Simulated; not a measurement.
Input

```yaml
crystal:
  lattice:
    - [4.0681835352, 0.0, 0.0]
    - [-2.0340917676, 3.5231502887, 0.0]
    - [0.0, 0.0, 2.4567000295]
  atoms:
    - { symbol: Cr, position: [1.0, 1.0, 0.0], spin: 2.301 }
    - { symbol: Cr, position: [0.3333333333, 0.6666666667, 0.5], spin: 0.494 }
    - { symbol: Cr, position: [0.6666666667, 0.3333333333, 0.5], spin: 0.494 }
hamiltonian:
  xc: r2scan
  pseudopotentials:
    kind: paw
    paw:
      Cr: "pseudopotentials/Cr.paw"
basis:
  ecutwfc: 500
  fft_grid_basis: typed
kpoints:
  mp_grid: { grid: [10, 10, 14], shift: [0, 0, 0] }
magnetization:
  spin_polarized: true
scf:
  occupations: { method: fermi_dirac, width: 0.05 }
  lower_state_search: "off"
output:
  stress: true
```

Output

```
Engine: dft, x86_64-unknown-linux-gnu
Pseudopotentials: kind: paw
Pseudopotential: Cr, paw, valence charge 14, recommended cutoff 500 eV (meta_gga) 
Functional definition: r2SCAN
  parameter k0 = 0.174
  parameter k1 = 0.065
  parameter a1 = 4.9479
  exchange = r2scan_x(k0 = k0, k1 = k1, a1 = a1)
  correlation = r2scan_c
Crystal: 3 atoms, lattice volume = 35.211 Å³
Basis set: ecut = 500 eV, 927 PW (Γ), exchange–correlation on 120×120×72 points (64 copies of the dense FFT grid, shifted against one another)
Bands: 28, of which v1, the nominal top of the filled ones, is band 21 counted from 1 (20 counted from 0)
Symmetry: 24 space group operations
Space group: P6/mmm (ITA 191), of the structure as read, at distance tolerance 3.3e-5 Å
Magnetic group: BNS 191.233 (UNI 1463), of the structure as read, at distance tolerance 3.3e-5 Å
k-points: 112 of 1400
Non-local potential: Cr, projectors of the file, l = 0: 3, l = 1: 2, l = 2: 3, l = 3: 1
PAW form: soft (Blöchl's): semilocal exchange-correlation on the pseudo side does not see the compensation charge
PAW frozen core: Cr, regenerated for the run's functional (the file was generated under x = pbe(κ = 0.804, μ = 0.2195149727645171), c = pbe(β = 0.06672455060314922))
PAW one-centre angular grid: Cr, 590 points (default); XC on 160 Gauss nodes
Initial density: superposition of atomic densities (chi_scale 0.1, normalization cell)
Starting moments: Σ|m| = 3.289 μB on 3 of 3 sites
Initial wavefunctions: pseudopotential atomic-orbital guess
Functional: x = r2scan, c = r2scan; τ floored in thin density (d = 2e-4 eV/Å³)
SCF iter   1: F=-10138.569532 eV  HF=-10149.243626 eV  |F-HF|=1.07e1  |Δ(HF+E_count)|=         —  Δρ=1.56e-1 (↑1.56e-1 ↓8.64e-2)  dr2=1.43e1  dr2_τ=8.23e-2  dr2_m=1.14e0  M=2.378 μB ∫|m|=2.380 μB  β_m=0.30  ethr=3.10e-3  ⟨swp⟩=3.5  Hψ=21436  notcnv=0
SCF iter   2: F=-10144.218210 eV  HF=-10146.202864 eV  |F-HF|=1.98e0  |Δ(HF+E_count)|=    3.04e0  Δρ=7.89e-2 (↑7.89e-2 ↓4.85e-2)  dr2=4.03e0  dr2_τ=5.50e-2  dr2_m=3.30e-1  M=2.582 μB ∫|m|=2.587 μB  β_m=0.30  ethr=3.10e-3  ⟨swp⟩=2.3  Hψ=14467  notcnv=0  defer=177  κ⁻¹=1.0e0(r=1)
SCF iter   3: F=-10145.805612 eV  HF=-10145.773734 eV  |F-HF|=3.19e-2  |Δ(HF+E_count)|=   4.29e-1  Δρ=2.32e-2 (↑1.74e-2 ↓2.32e-2)  dr2=1.90e-1  dr2_τ=1.32e-2  dr2_m=4.78e-2  M=2.794 μB ∫|m|=2.802 μB  β_m=0.30  ethr=3.10e-3  ⟨swp⟩=2.4  Hψ=13162  notcnv=0  defer=167  κ⁻¹=2.6e-3(r=2)
SCF iter   4: F=-10144.793882 eV  HF=-10145.872216 eV  |F-HF|=1.08e0  |Δ(HF+E_count)|=   9.85e-2  Δρ=3.38e-2 (↑3.38e-2 ↓1.94e-2)  dr2=1.19e0  dr2_τ=9.31e-3  dr2_m=5.40e-2  M=2.722 μB ∫|m|=2.730 μB  β_m=0.30  ethr=4.53e-4  ⟨swp⟩=2.7  Hψ=14464  notcnv=0  defer=125  κ⁻¹=2.4e-3(r=3)
SCF iter   5: F=-10145.859048 eV  HF=-10145.847305 eV  |F-HF|=1.17e-2  |Δ(HF+E_count)|=   2.49e-2  Δρ=9.01e-3 (↑9.01e-3 ↓8.96e-3)  dr2=3.96e-2  dr2_τ=1.73e-3  dr2_m=1.54e-2  M=2.804 μB ∫|m|=2.815 μB  β_m=0.30  ethr=4.53e-4  ⟨swp⟩=2.6  Hψ=10383  notcnv=0  defer=122  κ⁻¹=3.9e-5(r=4)
...
SCF iter  29: F=-10145.898535 eV  HF=-10145.898517 eV  |F-HF|=1.76e-5  |Δ(HF+E_count)|=   1.41e-4  Δρ=1.57e-4 (↑1.31e-4 ↓1.57e-4)  dr2=1.87e-6  dr2_τ=2.10e-7  dr2_m=6.18e-6  M=2.084 μB ∫|m|=2.103 μB  β_m=1.20  ethr=3.71e-8  ⟨swp⟩=3.0  Hψ=12966  notcnv=0  defer=110  κ⁻¹=1.2e-4(r=8)
SCF iter  30: F=-10145.898520 eV  HF=-10145.898516 eV  |F-HF|=4.09e-6  |Δ(HF+E_count)|=   1.03e-6  Δρ=3.58e-4 (↑3.58e-4 ↓2.55e-4)  dr2=1.41e-5  dr2_τ=1.01e-6  dr2_m=2.61e-5  M=2.078 μB ∫|m|=2.097 μB  β_m=1.20  ethr=4.45e-9  ⟨swp⟩=3.0  Hψ=13308  notcnv=0  defer=108  κ⁻¹=6.7e-5(r=8)
SCF iter  31: F=-10145.898553 eV  HF=-10145.898551 eV  |F-HF|=2.65e-6  |Δ(HF+E_count)|=   3.42e-5  Δρ=5.89e-5 (↑5.89e-5 ↓4.07e-5)  dr2=2.53e-7  dr2_τ=2.50e-8  dr2_m=7.17e-7  M=2.119 μB ∫|m|=2.138 μB  β_m=1.20  ethr=4.45e-9  ⟨swp⟩=3.0  Hψ=13344  notcnv=0  defer=108  κ⁻¹=2.4e-5(r=8)
SCF iter  32: F=-10145.898558 eV  HF=-10145.898558 eV  |F-HF|=5.79e-7  |Δ(HF+E_count)|=   7.16e-6  Δρ=7.04e-5 (↑7.04e-5 ↓5.93e-5)  dr2=9.45e-7  dr2_τ=4.38e-8  dr2_m=1.08e-6  M=2.100 μB ∫|m|=2.119 μB  β_m=1.20  ethr=6.03e-10  ⟨swp⟩=3.0  Hψ=13313  notcnv=0  defer=107  κ⁻¹=1.2e-5(r=8)
SCF iter  33: F=-10145.898555 eV  HF=-10145.898554 eV  |F-HF|=1.44e-6  |Δ(HF+E_count)|=   4.11e-6  Δρ=1.11e-4 (↑1.11e-4 ↓8.34e-5)  dr2=1.26e-6  dr2_τ=9.79e-8  dr2_m=2.70e-6  M=2.093 μB ∫|m|=2.113 μB  β_m=1.20  ethr=6.03e-10  ⟨swp⟩=2.9  Hψ=12353  notcnv=0  defer=107  κ⁻¹=8.7e-6(r=8)
SCF iter  34: F=-10145.898561 eV  HF=-10145.898561 eV  |F-HF|=1.10e-7  |Δ(HF+E_count)|=   6.93e-6  Δρ=4.64e-6 (↑4.64e-6 ↓3.03e-6)  dr2=1.99e-9  dr2_τ=1.81e-10  dr2_m=3.59e-9  M=2.106 μB ∫|m|=2.125 μB  β_m=1.20  ethr=2.38e-10  ⟨swp⟩=4.4  Hψ=29483  notcnv=0  κ⁻¹=6.5e-7(r=8)
iter 35 did not close the SCF: its close was put off for a magnetic moment that had not settled (scf_convergence_deferred on its scf_iter line)
SCF iter  35: F=-10145.898561 eV  HF=-10145.898561 eV  |F-HF|=4.26e-8  |Δ(HF+E_count)|=   1.55e-7  Δρ=6.06e-6 (↑6.06e-6 ↓5.83e-6)  dr2=9.41e-9  dr2_τ=3.49e-10  dr2_m=9.00e-9  M=2.105 μB ∫|m|=2.124 μB  β_m=1.20  ethr=4.74e-12  ⟨swp⟩=3.8  Hψ=17610  notcnv=0  κ⁻¹=6.7e-7(r=8)
SCF iter  36: F=-10145.898561 eV  HF=-10145.898561 eV  |F-HF|=6.63e-9  |Δ(HF+E_count)|=   8.97e-8  Δρ=1.59e-6 (↑1.59e-6 ↓6.59e-7)  dr2=7.42e-10  dr2_τ=1.84e-11  dr2_m=2.86e-10  M=2.106 μB ∫|m|=2.125 μB  ethr=4.74e-12  ⟨swp⟩=1.0  Hψ=19892  notcnv=0
SCF 1 converged in 36 iterations: F = -10145.898561 eV  dr2 = 7.42e-10
this state was not tested for a lower state beside it, because the mixer in use, unlike msr1, does not test its closes by its own steps (another_mixer; see scf.mixing.algorithm and scf.lower_state_search)
SCF converged after 36 iterations
Magnetization: 2.1057 μB (22.0528 up, 19.9472 down)
Absolute magnetization: 2.1253 μB (∫|ρ↑−ρ↓|, with the PAW one-centre terms)
Spin contamination: 0.0196 ħ² per cell (⟨S²⟩ above its minimum at these occupations)
Per-site moments (μB) at R_I (Å): [(0.7805312963301109, 1.01338876216875), (0.5656559815474391, 0.9688663293981078), (0.565655981547439, 0.9688663293981078)]
Free energy (F): -10145.898561 eV
Harris-Foulkes:  -10145.898561 eV  (|F-HF|=6.63e-9)
Internal energy: -10145.864220 eV  (E = F + TS)
E sigma→0 (E₀):  -10145.881391 eV
Entropy (-TS):   -0.034340 eV (-11.447 meV/atom)
Fermi energy:    18.884964 eV
--- Per-component energies (eV) ---
  E_band       = -493.185425
  E_kinetic    = 1032.471413
  E_local      = -3587.682564  (includes V_loc(G=0)·N_el)
  E_nonlocal   = 239.126848
  E_hartree    = 1565.143560
  E_xc         = -413.385628
  E_vxc        = -601.674048  (∫ρ·V_xc dr)
  E_paw        = -3608.750083  (= ΣΔE_a)
  E_vpaw       = -743.762836  (= ΣTr[D̂ρ^β])
  E_aug_tail   = 0.000691  (compensation charges beyond the density's cutoff)
  E_vtau       = 38.047457  (kinetic-family band-sum trace: ∫τ·v_τ [+ j·A + Jᵃ·Aᵃ] dr)
  E_ewald      = -5371.971475
  E_core_change = -0.816982  (= ΣΔE_core)
  E_smearing   = -0.034340  (= −TS)
  E_closure    = 0.000000  (closes the sum)
  Σ components = -10145.898561   (vs F -10145.898561, Δ=0.00e0)
--- Stress (GPa, compression-positive) ---
        8.216636       0.000000       0.000000
        0.000000       8.216636       0.000000
        0.000000       0.000000     -16.412965
  P = ⅓ Tr σ = 0.0068 GPa (0.068 kbar)
```

Launched by

```sh
dft run input.yaml --threads 1 --pin off --max-ram 3584MiB --backend cpu --events-out ev --progress --plain --runs-dir out
```

On 1 thread of Intel(R) Xeon(R) Platinum 8259CL CPU @ 2.50GHz (Skylake/Cascade Lake) (shared host) this took about 130 s of wall time and 130 s of CPU time.
